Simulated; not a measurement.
Input and command of a plane-wave DFT calculation:

```yaml
crystal:
  lattice:
    - [5.4284663993, 0.0, 0.0]
    - [0.0, 5.4284663993, 0.0]
    - [0.0, 0.0, 5.4284663993]
  atoms:
    - { symbol: Sc, position: [0.0, 0.5, 0.25] }
    - { symbol: Sc, position: [0.0, 0.5, 0.75] }
    - { symbol: Sc, position: [0.25, 0.0, 0.5] }
    - { symbol: Sc, position: [0.75, 0.0, 0.5] }
    - { symbol: Sc, position: [0.5, 0.75, 0.0] }
    - { symbol: Sc, position: [0.5, 0.25, 0.0] }
    - { symbol: Be, position: [0.0, 0.0, 0.0] }
    - { symbol: Be, position: [0.5, 0.5, 0.5] }
basis:
  ecutwfc: 420
kpoints:
  mp_grid: { grid: [8, 8, 8] }
hamiltonian:
  xc: pbe
scf:
  occupations: { method: gaussian, width: 0.1 }
output:
  forces: true
  stress: true
  eigenvalues: true
relax:
  adjacent_minimum: "off"
  f_tol: 0.01
  max_steps: 80
  cell: { stress_tol: 0.05 }
```

```bash
dft run input.yaml --threads 1 --pin off --max-ram 2560MiB --backend cpu --events-out ev --progress --plain --runs-dir out
```

Processor: Intel(R) Xeon(R) 6975P-C (Granite Rapids), 1 thread, on a host shared with other jobs.

Question: Estimate time, memory and problem size.

Answer: About 46 s on 1 thread of Intel(R) Xeon(R) 6975P-C (Granite Rapids), with other jobs on the host, peak memory 0.54 GiB. It solves 43 bands at 35 k points (the mesh reduced by the symmetry that the task leaves, which can be less than the crystal's) with about 3119 plane waves (on the last cell), in 27 SCF iterations over 4 ionic steps.
